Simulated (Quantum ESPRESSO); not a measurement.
# ZnO (Pm-3m) in Quantum ESPRESSO: single point with PBE

Aim: the single point of ZnO with PBE.

All numbers are computed with Quantum ESPRESSO 7.5; they aren't measurements. Logs are shortened: lines on timing, memory, paths and dates and some standing lists are left out, and cuts for length are marked.

**1. The undisturbed crystal**

The structure is cubic, space group Pm-3m (No. 221). Conventional cell: a = 2.688 Å, b = 2.688 Å, c = 2.688 Å, α = 90.00°, β = 90.00°, γ = 90.00°. Zn (site symmetry m-3m) is surrounded by 8 O at 2.33 Å. O (site symmetry m-3m) is surrounded by 8 Zn at 2.33 Å.

The cell was built by a generator and needn't be a form met in nature.

**2. Single point, PBE (atoms moved at random, drawn with an rms of 0.1 Å)**

File pw.in:

```
&CONTROL
  calculation = 'scf'
  prefix = 'pwscf'
  outdir = './tmp'
  pseudo_dir = './pseudo'
  tprnfor = .true.
  tstress = .true.
  disk_io = 'low'
/
&SYSTEM
  ibrav = 0
  nat = 2
  ntyp = 2
  ecutwfc = 52
  ecutrho = 312
  nbnd = 15
  occupations = 'smearing'
  smearing = 'fd'
  degauss = 0.00367493
/
&ELECTRONS
  conv_thr = 4d-10
  electron_maxstep = 120
  mixing_beta = 0.5
/
ATOMIC_SPECIES
Zn    65.3800 Zn.GGA_PBE-JTH.UPF
O     15.9990 O.GGA_PBE-JTH.UPF
CELL_PARAMETERS angstrom
   2.6882100000    0.0000000000    0.0000000000
   0.0000000000    2.6882100000    0.0000000000
   0.0000000000    0.0000000000    2.6882100000
ATOMIC_POSITIONS crystal
Zn    -0.0310080000   -0.0103150000    0.0423770000
O      0.4826480000    0.5233190000    0.4774420000
K_POINTS automatic
9 9 9 0 0 0
```

File scf2.in:

```
&CONTROL
  calculation = 'scf'
  prefix = 'pwscf'
  outdir = './tmp'
  pseudo_dir = './pseudo'
  tprnfor = .true.
  tstress = .true.
  disk_io = 'low'
/
&SYSTEM
  ibrav = 0
  nat = 2
  ntyp = 2
  ecutwfc = 52
  ecutrho = 312
  nbnd = 15
  occupations = 'smearing'
  smearing = 'fd'
  degauss = 0.00367493
/
&ELECTRONS
  conv_thr = 1d-11
  electron_maxstep = 120
  mixing_beta = 0.5
  startingpot = 'file'
  startingwfc = 'file'
/
ATOMIC_SPECIES
Zn    65.3800 Zn.GGA_PBE-JTH.UPF
O     15.9990 O.GGA_PBE-JTH.UPF
CELL_PARAMETERS angstrom
   2.6882100000    0.0000000000    0.0000000000
   0.0000000000    2.6882100000    0.0000000000
   0.0000000000    0.0000000000    2.6882100000
ATOMIC_POSITIONS crystal
Zn    -0.0310080000   -0.0103150000    0.0423770000
O      0.4826480000    0.5233190000    0.4774420000
K_POINTS automatic
9 9 9 0 0 0
```

Potentials or basis: JTH 2.0 PBE.

On the command line:

```sh
> OMP_NUM_THREADS=1 pw.x -in pw.in > pw.out
> OMP_NUM_THREADS=1 pw.x -in scf2.in > scf2.out
```

pw.out:

```text
This program is part of the open-source Quantum ESPRESSO suite
     for quantum simulation of materials; please cite
         "P. Giannozzi et al., J. Phys.:Condens. Matter 21 395502 (2009);
         "P. Giannozzi et al., J. Phys.:Condens. Matter 29 465901 (2017);
         "P. Giannozzi et al., J. Chem. Phys. 152 154105 (2020);
     in publications or presentations arising from this work. More details at

     file Zn.GGA_PBE-JTH.UPF: wavefunction(s)  0S 0P 0P 3D 0D renormalized
     file O.GGA_PBE-JTH.UPF: wavefunction(s)  0S 2P 0P renormalized

     G-vector sticks info
     --------------------
     sticks:   dense  smooth     PW     G-vecs:    dense   smooth      PW
     Sum         641     421    137                12149     6619    1213

     Using Slab Decomposition

     bravais-lattice index     =            0
     lattice parameter (alat)  =       5.0800  a.u.
     unit-cell volume          =     131.0950 (a.u.)^3
     number of atoms/cell      =            2
     number of atomic types    =            2
     number of electrons       =        18.00
     number of Kohn-Sham states=           15
     kinetic-energy cutoff     =      52.0000  Ry
     charge density cutoff     =     312.0000  Ry
     scf convergence threshold =      4.0E-10
     mixing beta               =       0.5000
     number of iterations used =            8  plain     mixing
     Exchange-correlation= SLA PW PBX PBC
                           (   1   4   3   4   0   0   0)

     celldm(1)=   5.079981  celldm(2)=   0.000000  celldm(3)=   0.000000
     celldm(4)=   0.000000  celldm(5)=   0.000000  celldm(6)=   0.000000

     crystal axes: (cart. coord. in units of alat)
               a(1) = (   1.000000   0.000000   0.000000 )
               a(2) = (   0.000000   1.000000   0.000000 )
               a(3) = (   0.000000   0.000000   1.000000 )

     reciprocal axes: (cart. coord. in units 2 pi/alat)
               b(1) = (  1.000000  0.000000  0.000000 )
               b(2) = (  0.000000  1.000000  0.000000 )
               b(3) = (  0.000000  0.000000  1.000000 )

     PseudoPot. # 1 for Zn read from file:
     Zn.GGA_PBE-JTH.UPF
     Pseudo is Projector augmented-wave + core cor, Zval = 12.0
     Generated using ATOMPAW code
     Shape of augmentation charge: SINC**2
     Using radial grid of 1049 points,  6 beta functions with:
                l(1) =   0
                l(2) =   0
                l(3) =   1
                l(4) =   1
                l(5) =   2
                l(6) =   2
     Q(r) pseudized with 0 coefficients

     PseudoPot. # 2 for O  read from file:
     O.GGA_PBE-JTH.UPF
     Pseudo is Projector augmented-wave + core cor, Zval =  6.0
     Generated using ATOMPAW code
     Shape of augmentation charge: SINC**2
     Using radial grid of  943 points,  4 beta functions with:
                l(1) =   0
                l(2) =   0
                l(3) =   1
                l(4) =   1
     Q(r) pseudized with 0 coefficients

     atomic species   valence    mass     pseudopotential
     Zn               12.00    65.38000     Zn( 1.00)
     O                 6.00    15.99900     O ( 1.00)

     No symmetry found

   Cartesian axes

     site n.     atom                  positions (alat units)
         1        Zn     tau(   1) = (  -0.0310080  -0.0103150   0.0423770  )
         2        O      tau(   2) = (   0.4826480   0.5233190   0.4774420  )

     number of k points=   365  Fermi-Dirac smearing, width (Ry)=  0.0037

     Number of k-points >= 100: set verbosity='high' to print them.

     Dense  grid:    12149 G-vectors     FFT dimensions: (  30,  30,  30)

     Smooth grid:     6619 G-vectors     FFT dimensions: (  24,  24,  24)

     Initial potential from superposition of free atoms

     starting charge      17.9998, renormalised to      18.0000
     Starting wfcs are   26 randomized atomic wfcs

     Self-consistent Calculation

     iteration #  1     ecut=    52.00 Ry     beta= 0.50
     Davidson diagonalization with overlap
     ethr =  1.00E-02,  avg # of iterations =  6.0

     total energy              =    -285.23631519 Ry
     estimated scf accuracy    <       0.51535274 Ry

     iteration #  2     ecut=    52.00 Ry     beta= 0.50
     Davidson diagonalization with overlap
     ethr =  2.86E-03,  avg # of iterations =  2.0

     total energy              =    -285.41467232 Ry
     estimated scf accuracy    <       0.24967561 Ry

     iteration #  3     ecut=    52.00 Ry     beta= 0.50
     Davidson diagonalization with overlap
     ethr =  1.39E-03,  avg # of iterations =  1.8

     total energy              =    -285.46283048 Ry
     estimated scf accuracy    <       0.00350246 Ry

     iteration #  4     ecut=    52.00 Ry     beta= 0.50
     Davidson diagonalization with overlap
     ethr =  1.95E-05,  avg # of iterations =  4.5

     total energy              =    -285.46430052 Ry
     estimated scf accuracy    <       0.00072164 Ry

     iteration #  5     ecut=    52.00 Ry     beta= 0.50
     Davidson diagonalization with overlap
     ethr =  4.01E-06,  avg # of iterations =  3.0

     total energy              =    -285.46437839 Ry
     estimated scf accuracy    <       0.00007686 Ry

     iteration #  6     ecut=    52.00 Ry     beta= 0.50
     Davidson diagonalization with overlap
     ethr =  4.27E-07,  avg # of iterations =  3.2

     total energy              =    -285.46444401 Ry
     estimated scf accuracy    <       0.00003419 Ry

     iteration #  7     ecut=    52.00 Ry     beta= 0.50
     Davidson diagonalization with overlap
     ethr =  1.90E-07,  avg # of iterations =  2.9

     total energy              =    -285.46446977 Ry
     estimated scf accuracy    <       0.00000446 Ry

     iteration #  8     ecut=    52.00 Ry     beta= 0.50
     Davidson diagonalization with overlap
     ethr =  2.48E-08,  avg # of iterations =  2.0

     total energy              =    -285.46447059 Ry
     estimated scf accuracy    <       0.00000035 Ry

     iteration #  9     ecut=    52.00 Ry     beta= 0.50
     Davidson diagonalization with overlap
     ethr =  1.93E-09,  avg # of iterations =  3.0

     total energy              =    -285.46447085 Ry
     estimated scf accuracy    <          3.5E-09 Ry

     iteration # 10     ecut=    52.00 Ry     beta= 0.50
     Davidson diagonalization with overlap
     ethr =  1.95E-11,  avg # of iterations =  4.2

     total energy              =    -285.46447085 Ry
     estimated scf accuracy    <          2.3E-09 Ry

     iteration # 11     ecut=    52.00 Ry     beta= 0.50
     Davidson diagonalization with overlap
     ethr =  1.25E-11,  avg # of iterations =  2.0

     End of self-consistent calculation

     Number of k-points >= 100: set verbosity='high' to print the bands.

     the Fermi energy is    11.9452 ev

!    total energy              =    -285.46447085 Ry
     total all-electron energy =      -285.464471 Ry
     estimated scf accuracy    <          9.5E-12 Ry
     smearing contrib. (-TS)   =      -0.00005747 Ry
     internal energy E=F+TS    =    -285.46441339 Ry

     The total energy is F=E-TS. E is the sum of the following terms:
     one-electron contribution =     -52.49907344 Ry
     hartree contribution      =      30.23899299 Ry
     xc contribution           =     -22.93277512 Ry
     ewald contribution        =    -122.93843495 Ry
     one-center paw contrib.   =    -117.33312286 Ry

     convergence has been achieved in  11 iterations

     Forces acting on atoms (cartesian axes, Ry/au):

     atom    1 type  1   force =    -0.00008268   -0.00052539    0.00329559
     atom    2 type  2   force =     0.00008268    0.00052539   -0.00329559

     Total force =     0.004721     Total SCF correction =     0.000002

     Computing stress (Cartesian axis) and pressure

          total   stress  (Ry/bohr**3)                   (kbar)     P=       18.18
   0.00010392   0.00002712  -0.00004484           15.29        3.99       -6.60
   0.00002712   0.00011374  -0.00010443            3.99       16.73      -15.36
  -0.00004484  -0.00010443   0.00015300           -6.60      -15.36       22.51

=------------------------------------------------------------------------------=
   JOB DONE.
=------------------------------------------------------------------------------=
```

Wall time 75 s (1 thread of Arm Neoverse V2, shared host); peak memory 0.14 GiB.

Results:

| Property | Result |
| --- | --- |
| Free energy | -3883.9420 eV |
| Largest force | 0.086 eV/Å |
| Band gap on the k mesh | none (metal or under the smearing width) |

Forces in eV/Å, atoms in the order of the input:
```
Zn  -0.002 -0.014  0.085
O    0.002  0.014 -0.085
```

Caveat: the cutoff is too short for stress, so the log's stress isn't used.
